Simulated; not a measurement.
# Cd, bcc: geometry optimisation

All numbers below come from DFT, BLYP, plane waves (420 eV) with PAW, scalar-relativistic. The PAW files were generated under PBE, with cores re-solved for the functional.

k-point mesh 13×13×13, Fermi-Dirac smearing 0.1 eV, no spin polarisation. Cell and atoms relax.

Starting structure:

```
Cd
1.0
    -1.75401    1.75401    1.75401
     1.75401   -1.75401    1.75401
     1.75401    1.75401   -1.75401
Cd
1
Direct
  0.00000 0.00000 0.00000
```

What cell does the relaxation end in?

Im-3m with a = 3.849 Å; 28.51 Å³ per atom against 21.59 at the start (32.1 %).

How much energy does the relaxation gain?

125.5 meV per atom.

Path of the relaxation (the plane waves are chosen anew near the end, which can shift the energy a little):

```json
{"step": "0", "E − E(final) (meV/atom)": "125.50", "V (Å³/atom)": "21.585", "P (GPa)": "8.91", "max force (eV/Å)": "0.000"}
{"step": "1", "E − E(final) (meV/atom)": "21.85", "V (Å³/atom)": "24.899", "P (GPa)": "2.33", "max force (eV/Å)": "0.000"}
{"step": "2", "E − E(final) (meV/atom)": "7.58", "V (Å³/atom)": "26.331", "P (GPa)": "1.04", "max force (eV/Å)": "0.000"}
{"step": "3", "E − E(final) (meV/atom)": "3.09", "V (Å³/atom)": "27.617", "P (GPa)": "0.19", "max force (eV/Å)": "0.000"}
{"step": "4", "E − E(final) (meV/atom)": "2.99", "V (Å³/atom)": "27.915", "P (GPa)": "0.01", "max force (eV/Å)": "0.000"}
{"step": "5", "E − E(final) (meV/atom)": "0.45", "V (Å³/atom)": "27.915", "P (GPa)": "0.23", "max force (eV/Å)": "0.000"}
{"step": "6", "E − E(final) (meV/atom)": "0.17", "V (Å³/atom)": "28.301", "P (GPa)": "0.09", "max force (eV/Å)": "0.000"}
{"step": "7", "E − E(final) (meV/atom)": "0.16", "V (Å³/atom)": "28.507", "P (GPa)": "0.02", "max force (eV/Å)": "0.000"}
{"step": "8", "E − E(final) (meV/atom)": "0.00", "V (Å³/atom)": "28.507", "P (GPa)": "0.01", "max force (eV/Å)": "0.000"}
```

Timing: the BLYP relaxation behind this needed 6.1 s (wall time) on 2 threads (processor not recorded). The program was a development build.
